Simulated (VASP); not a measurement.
# Si3Ge (Cm) in VASP: notebook

Runs on Si3Ge. Level: PBEsol. Tasks: relaxation of cell and atoms.

All numbers are computed with VASP 6.6.1; they aren't measurements. Logs are shortened: lines on timing, memory, paths and dates and some standing lists are left out, and cuts for length are marked.

### 1 The crystal as given

Symmetry: Cm, No. 8, monoclinic system. The conventional cell has a = 13.435 Å, b = 7.757 Å, c = 7.757 Å, α = 90.00°, β = 125.26°, γ = 90.00°. Around Ge (site symmetry 1) lie 1 Ge at 2.37 Å and 3 Si at 2.37 Å. Ge (site symmetry m) is surrounded by 4 Si at 2.37 Å. Around Ge (site symmetry m) lie 2 Ge at 2.37 Å and 2 Si at 2.37 Å. Si (site symmetry m) is surrounded by 1 Ge at 2.37 Å and 3 Si at 2.37 Å. Around Si (site symmetry m) lie 4 Si at 2.37 Å. Si (site symmetry m) has 1 Ge at 2.37 Å and 3 Si at 2.37 Å as nearest neighbours. Around Si (site symmetry 1) lie 4 Si at 2.37 Å. Around Si (site symmetry m) lie 3 Ge at 2.37 Å and 1 Si at 2.37 Å.

The cell was built by a generator and needn't be a form met in nature.

### 2 Relaxation of cell and atoms, PBEsol

Input file INCAR:

```
SYSTEM = Si3Ge
PREC     = Accurate       ! precision mode
ENCUT    = 600            ! plane-wave cutoff, eV
EDIFF    = 1E-6           ! SCF threshold, eV
ISMEAR   = 0              ! smearing method
SIGMA    = 0.03           ! smearing width, eV
LREAL    = .FALSE.        ! projectors in reciprocal space
LASPH    = .TRUE.         ! aspherical terms in the spheres
NELM     = 80             ! most SCF steps
ALGO     = Normal         ! electronic algorithm
ISIF     = 3              ! what is computed and relaxed
LWAVE    = .FALSE.        ! write WAVECAR
LCHARG   = .FALSE.        ! write CHGCAR
GGA      = PS             ! functional
IBRION   = 2              ! ionic algorithm
NSW      = 90             ! ionic steps
EDIFFG   = -0.01          ! ionic threshold
LUSENCCL = .FALSE.
```

Input file KPOINTS:

```
regular mesh
0
G
  6 6 6
  0 0 0
```

Input file POSCAR:

```
Si3Ge
1.0
    0.0000000000      5.4847950000      5.4847950000
    5.4847950000      0.0000000000      5.4847950000
    5.4847950000      5.4847950000      0.0000000000
Ge Si
4 12
Direct
    0.3750000000      0.3750000000      0.3750000000
    0.3750000000      0.3750000000      0.8750000000
    0.3750000000      0.8750000000      0.3750000000
    0.2500000000      0.2500000000      0.7500000000
    0.3750000000      0.8750000000      0.8750000000
    0.8750000000      0.3750000000      0.3750000000
    0.8750000000      0.3750000000      0.8750000000
    0.8750000000      0.8750000000      0.3750000000
    0.8750000000      0.8750000000      0.8750000000
    0.2500000000      0.2500000000      0.2500000000
    0.2500000000      0.7500000000      0.2500000000
    0.2500000000      0.7500000000      0.7500000000
    0.7500000000      0.2500000000      0.2500000000
    0.7500000000      0.2500000000      0.7500000000
    0.7500000000      0.7500000000      0.2500000000
    0.7500000000      0.7500000000      0.7500000000
```

Potentials or basis: VASP PAW PBE potentials, release 64 (Ge_d, Si).

The run is started by

```bash
> cat potpaw_PBE.64/Ge_d/POTCAR potpaw_PBE.64/Si/POTCAR > POTCAR
> mpirun -np 1 vasp_std > vasp.out
```

OUTCAR:

```text
SYSTEM = Si3Ge
   PREC = Accurate
   ENCUT = 600
   EDIFF = 1E-6
   ISMEAR = 0
   LREAL = .FALSE.
   LASPH = .TRUE.
   NELM = 80
   ISIF = 3
   GGA = PS
   IBRION = 2
   NSW = 90
   EDIFFG = -0.01

 ion  position               nearest neighbor table
   1  0.375  0.375  0.375-   4 2.37  10 2.37  11 2.37  13 2.37
   2  0.375  0.375  0.875-   4 2.37  10 2.37  12 2.37  14 2.37
   3  0.375  0.875  0.375-  10 2.37  11 2.37  12 2.37  15 2.37
   4  0.250  0.250  0.750-   1 2.37   2 2.37   5 2.37   7 2.37
   5  0.375  0.875  0.875-   4 2.37  11 2.37  12 2.37  16 2.37
   6  0.875  0.375  0.375-  10 2.37  13 2.37  14 2.37  15 2.37
[... 8 lines left out ...]
  15  0.750  0.750  0.250-   3 2.37   6 2.37   8 2.37   9 2.37
  16  0.750  0.750  0.750-   5 2.37   7 2.37   8 2.37   9 2.37

  LATTYP: Found a face centered cubic cell.
 ALAT       =    10.9695900000

  Lattice vectors:

 A1 = (   0.0000000000,   5.4847950000,   5.4847950000)
 A2 = (   5.4847950000,   0.0000000000,   5.4847950000)
 A3 = (   5.4847950000,   5.4847950000,   0.0000000000)

Analysis of symmetry for initial positions (statically):
=====================================================================
 Subroutine PRICEL returns:
 Original cell was already a primitive cell.

 Routine SETGRP: Setting up the symmetry group for a
 face centered cubic supercell.

 Subroutine GETGRP returns: Found  2 space group operations
 (whereof  2 operations were pure point group operations)
 out of a pool of 48 trial point group operations.

The static configuration has the point symmetry C_1h.

Analysis of symmetry for dynamics (positions and initial velocities):
=====================================================================
 Subroutine PRICEL returns:
 Original cell was already a primitive cell.

 Routine SETGRP: Setting up the symmetry group for a
 face centered cubic supercell.

 Subroutine GETGRP returns: Found  2 space group operations
 (whereof  2 operations were pure point group operations)
 out of a pool of 48 trial point group operations.

The dynamic configuration has the point symmetry C_1h.

 Subroutine INISYM returns: Found  2 space group operations
 (whereof  2 operations are pure point group operations),
 and found     1 'primitive' translations

----------------------------------------------------------------------------------------

                                     Primitive cell

  volume of cell :     329.9979

  direct lattice vectors                    reciprocal lattice vectors
     0.000000000  5.484795000  5.484795000    -0.091161110  0.091161110  0.091161110
     5.484795000  0.000000000  5.484795000     0.091161110 -0.091161110  0.091161110
     5.484795000  5.484795000  0.000000000     0.091161110  0.091161110 -0.091161110

  length of vectors
     7.756671476  7.756671476  7.756671476     0.157895674  0.157895674  0.157895674

  position of ions in fractional coordinates (direct lattice)
     0.375000000  0.375000000  0.375000000
     0.375000000  0.375000000  0.875000000
     0.375000000  0.875000000  0.375000000
     0.250000000  0.250000000  0.750000000
     0.375000000  0.875000000  0.875000000
     0.875000000  0.375000000  0.375000000
[... 8 lines left out ...]
     0.750000000  0.750000000  0.250000000
     0.750000000  0.750000000  0.750000000

  ion indices of the primitive-cell ions
   primitive index   ion index
                 1           1
                 2           2
                 3           3
                 4           4
                 5           5
                 6           6
[... 8 lines left out ...]
                15          15
                16          16

----------------------------------------------------------------------------------------

 KPOINTS: regular mesh

Automatic generation of k-mesh.
 Grid dimensions read from file:
 generate k-points for:    6    6    6

 Generating k-lattice:

  Cartesian coordinates                     Fractional coordinates (reciprocal lattice)
    -0.015193518  0.015193518  0.015193518     0.166666667  0.000000000  0.000000000
     0.015193518 -0.015193518  0.015193518     0.000000000  0.166666667  0.000000000
     0.015193518  0.015193518 -0.015193518     0.000000000  0.000000000  0.166666667

  Length of vectors
     0.026315946  0.026315946  0.026315946

  Shift w.r.t. Gamma in fractional coordinates (k-lattice)
     0.000000000  0.000000000  0.000000000

 Subroutine IBZKPT returns following result:
 ===========================================

 Found     68 irreducible k-points:

 Following reciprocal coordinates:
            Coordinates               Weight
  0.000000  0.000000  0.000000      1.000000
  0.166667  0.000000  0.000000      2.000000
  0.000000  0.166667  0.000000      2.000000
  0.000000  0.000000  0.166667      4.000000
  0.333333  0.000000  0.000000      2.000000
  0.000000  0.333333  0.000000      2.000000
[... 16 lines left out ...]
  0.166667  0.166667 -0.333333      4.000000
  0.500000  0.333333  0.500000      4.000000
 [... further k-points ...]
   k-points           NKPTS =     68   k-points in BZ     NKDIM =     68   number of bands    NBANDS=     62
   number of dos      NEDOS =    301   number of ions     NIONS =     16
   total plane-waves  NPLWV = 262144
   dimension x,y,z NGX =    64 NGY =   64 NGZ =   64
   dimension x,y,z NGXF=   128 NGYF=  128 NGZF=  128
   ions per type =               4  12
   NGX,Y,Z   is equivalent  to a cutoff of  13.72, 13.72, 13.72 a.u.
   NGXF,Y,Z  is equivalent  to a cutoff of  27.43, 27.43, 27.43 a.u.
 SYSTEM =  Si3Ge
   PREC   = accura    normal or accurate (medium, high low for compatibility)
   ISTART =      0    job   : 0-new  1-cont  2-samecut
   ICHARG =      2    charge: 1-file 2-atom 10-const
   ISPIN  =      1    spin polarized calculation?
   LNONCOLLINEAR =      F non collinear calculations
   LSORBIT =      F    spin-orbit coupling
   LASPH  =      T    aspherical Exc in radial PAW
   ENCUT  =  600.0 eV  44.10 Ry    6.64 a.u.  15.49 15.49 15.49*2*pi/ulx,y,z
   NELM   =     80;   NELMIN=  2; NELMDL= -5     # of ELM steps
   EDIFF  = 0.1E-05   stopping-criterion for ELM
   LREAL  =      F    real-space projection
   EDIFFG = -.1E-01   stopping-criterion for IOM
   NSW    =     90    number of steps for IOM
   IBRION =      2    ionic relax: 0-MD 1-quasi-New 2-CG
   NFREE  =      1    steps in history (QN), initial steepest desc. (CG)
   ISIF   =      3    stress and relaxation
   ISYM   =      2    0-nonsym 1-usesym 2-fastsym
   POTIM  = 0.5000    time-step for ionic-motion
   TEBEG  =    0.0;   TEEND  =   0.0 temperature during run
   PSTRESS=    0.0 pullay stress
   NELECT =     104.0000    total number of electrons
   NUPDOWN=      -1.0000    fix difference up-down
   EMIN   =  10.00;   EMAX   =-10.00  energy-range for DOS
   EFERMI =   0.00;   METHOD = LEGACY
   ISMEAR =     0;   SIGMA  =   0.03  broadening in eV -4-tet -1-fermi 0-gaus
   EFERMI_NEDOS =   21; number of points for ismear=-14 and -15
   IALGO  =     38    algorithm
   IMIX   =      4    mixing-type and parameters
     AMIX     =   0.40;   BMIX     =  1.00
     AMIX_MAG =   1.60;   BMIX_MAG =  1.00
  volume/ion in A,a.u.               =      20.62       139.18
  Fermi-wavevector in a.u.,A,eV,Ry     =   1.114078  2.105302 16.887136  1.241169
  Thomas-Fermi vector in A             =   2.250669
   LORBIT       =      0    0 simple, 1 ext, 2 COOP (PROOUT), +10 PAW based schemes
   GGA     = PS    functional components
   LHFCALC =     F    Hartree Fock is set to
   AEXX    =    0.0000 exact exchange contribution
   IVDW    =     0    specifies the selected vdW correction
   LEPSILON=     F    determine dielectric tensor
   LRPA    =     F    only Hartree local field effects (RPA)
 conjugate gradient relaxation of ions
 non-spin polarized calculation
 Gauss-broadening in eV      SIGMA  =   0.03
  energy-cutoff  :      600.00
  volume of cell :      330.00
 maximum number of plane-waves:     11050
 NGX is ok and might be reduce to    64
   NGX = 31   NGY = 31   NGZ = 31

--------------------------------------- Ionic step        1  -------------------------------------------

 number of electron     104.0000016 magnetization

 Free energy of the ion-electron system (eV)
  ---------------------------------------------------
  ext. energy  EPLUGINS =         0.00000000
  ---------------------------------------------------
  free energy    TOTEN  =       -88.50399776 eV

  energy without entropy =      -88.50399776  energy(sigma->0) =      -88.50399776

------------------------ aborting loop because EDIFF is reached ----------------------------------------

  FORCE on cell =-STRESS in cart. coord.  units (eV):
  Direction    XX          YY          ZZ          XY          YZ          ZX
  --------------------------------------------------------------------------------------
  -------------------------------------------------------------------------------------
  Total        0.3272225      0.3272225      0.3274931      0.0857562     -0.0041942      0.0041943
  in kB        1.5887024      1.5887024      1.5900161      0.4163561     -0.0203635      0.0203637
  external PRESSURE =       1.5891403 kB  Pullay stress =       0.0000000 kB
[... 385 lines left out ...]
  energy  without entropy=      -88.5692672065  energy(sigma->0) =      -88.56926721

--------------------------------------- Ionic step        9  -------------------------------------------

 number of electron     104.0000000 magnetization

 Free energy of the ion-electron system (eV)
  ---------------------------------------------------
  ext. energy  EPLUGINS =         0.00000000
  ---------------------------------------------------
  free energy    TOTEN  =       -88.56939947 eV

  energy without entropy =      -88.56939947  energy(sigma->0) =      -88.56939947

 E-fermi :   5.7398     XC(G=0):  -9.7203

 val. band max:        5.5712952574   @ k =   0.0000   0.0000   0.0000
 cond. band min:       5.9739517061   @ k =   0.0000   0.0000   0.0000
 fundamental gap:      0.4026564487
 Fermi energy:         5.7397622999

 k-point     1 :       0.0000    0.0000    0.0000
  band No.  band energies     occupation
      1     -18.7869      2.00000
      2     -18.7466      2.00000
      3     -18.6760      2.00000
      4     -18.6750      2.00000
      5     -18.6698      2.00000
      6     -18.6413      2.00000
[... 1549 lines left out ...]
     61       8.5650      0.00000
     62       8.6901      0.00000

 [... further k-points ...]
[... 5 lines left out ...]
  --------------------------------------------------------------------------------------
  -------------------------------------------------------------------------------------
  Total        0.0381819      0.0381819      0.0392320     -0.0653606     -0.0036990      0.0036990
  in kB        0.1851522      0.1851522      0.1902442     -0.3169475     -0.0179373      0.0179374
  external PRESSURE =       0.1868496 kB  Pullay stress =       0.0000000 kB
[... 31 lines left out ...]
  FREE ENERGIE OF THE ION-ELECTRON SYSTEM (eV)
  ---------------------------------------------------
  free  energy   TOTEN  =       -88.5693994698 eV

  energy  without entropy=      -88.5693994698  energy(sigma->0) =      -88.56939947

 reached required accuracy - stopping structural energy minimisation
```

Wall time 53 min (1 × NVIDIA H100 80GB with 1 thread of AMD EPYC 7R13 (Zen 3), shared host); peak memory 2.3 GiB.

What came out:

| Item | Value |
| --- | --- |
| Free energy | -88.5694 eV |
| Relaxed volume | 20.65 Å³/atom |
| Relaxed cell | a = 7.759 Å, b = 7.760 Å, c = 7.760 Å, α = 60.00°, β = 60.00°, γ = 60.00° |
| Space group after relaxing (to 0.05 Å) | Cm (No. 8) |
| Energy gained by relaxing | 4.1 meV/atom |
| Ionic steps | 9 |
| Pressure after relaxing | 0.0 GPa |
| Largest force after relaxing | 0.010 eV/Å |
| Band gap on the k mesh | 0.40 eV, direct |

Forces on the atoms (eV/Å):
```
Ge   0.000  0.003 -0.001
Ge  -0.003  0.000 -0.001
Ge  -0.005  0.005 -0.003
Ge   0.001 -0.001  0.002
Si  -0.003  0.003 -0.001
Si   0.005 -0.005 -0.007
Si   0.003 -0.003 -0.004
Si   0.002 -0.002 -0.009
Si   0.002 -0.002 -0.009
Si   0.000  0.000  0.002
Si   0.004 -0.001  0.003
Si   0.001 -0.004  0.003
Si  -0.003  0.004  0.005
Si  -0.004  0.003  0.005
Si   0.000  0.000  0.007
Si  -0.002  0.002  0.009
```

The path:
```csv
step,energy change (eV),largest force (eV/Å),pressure (GPa),volume (Å³)
1,0.0000,0.5326,0.16,330.00
2,-0.0609,0.1209,-0.11,330.98
3,-0.0642,0.0456,-0.20,331.27
4,-0.0651,0.0281,0.12,329.98
5,-0.0653,0.0266,0.06,330.35
6,-0.0653,0.0268,-0.03,330.41
7,-0.0653,0.0233,0.06,330.36
8,-0.0653,0.0259,0.00,330.39
9,-0.0654,0.0098,0.02,330.40
```

Final structure:
```
Ge Si
1.0
     0.00049    5.48672    5.48680
     5.48726   -0.00005    5.48734
     5.48722    5.48722    0.00000
Ge Si
4 12
Cartesian
  4.0994 4.0988 4.1318
  6.8756 6.8750 4.1318
  6.8590 4.1154 6.8594
  5.4877 5.4867 2.7111
  9.5880 6.8737 6.8438
  4.1163 6.8582 6.8595
  6.8745 9.5871 6.8436
  6.8587 6.8579 9.6023
  9.6038 9.6029 9.6023
  2.7581 2.7291 2.7283
  5.4880 2.7139 5.4869
  8.2605 5.4864 5.4869
  2.7283 5.5014 5.5015
  5.4731 8.2462 5.5015
  5.4731 5.5014 8.2460
  8.2307 8.2310 8.2306
```

Levels at points of the mesh, in eV from the valence-band top:
```csv
k point,band 49,band 50,band 51,band 52,band 53,band 54,band 55,band 56
"(0.00, 0.00, 0.00)",-1.19,-0.03,-0.01,0.00,0.40,0.45,0.46,0.65
"(0.50, 0.00, 0.00)",-0.98,-0.98,-0.68,-0.66,1.18,1.20,1.21,1.37
"(0.00, 0.50, 0.00)",-0.90,-0.90,-0.75,-0.71,1.16,1.34,1.34,1.40
"(0.00, 0.00, 0.50)",-0.83,-0.82,-0.81,-0.80,1.22,1.25,1.36,1.39
"(0.50, 0.50, 0.00)",-1.49,-1.41,-1.40,-1.28,0.91,1.01,2.14,2.25
"(0.00, 0.50, 0.50)",-1.48,-1.40,-1.38,-1.32,0.90,1.02,2.13,2.24
```

Caveat: the PAW data sets were made with another functional, which shifts forces and pressure a little. A k mesh can miss the band edges.

(Continued in part 2 of 2.)
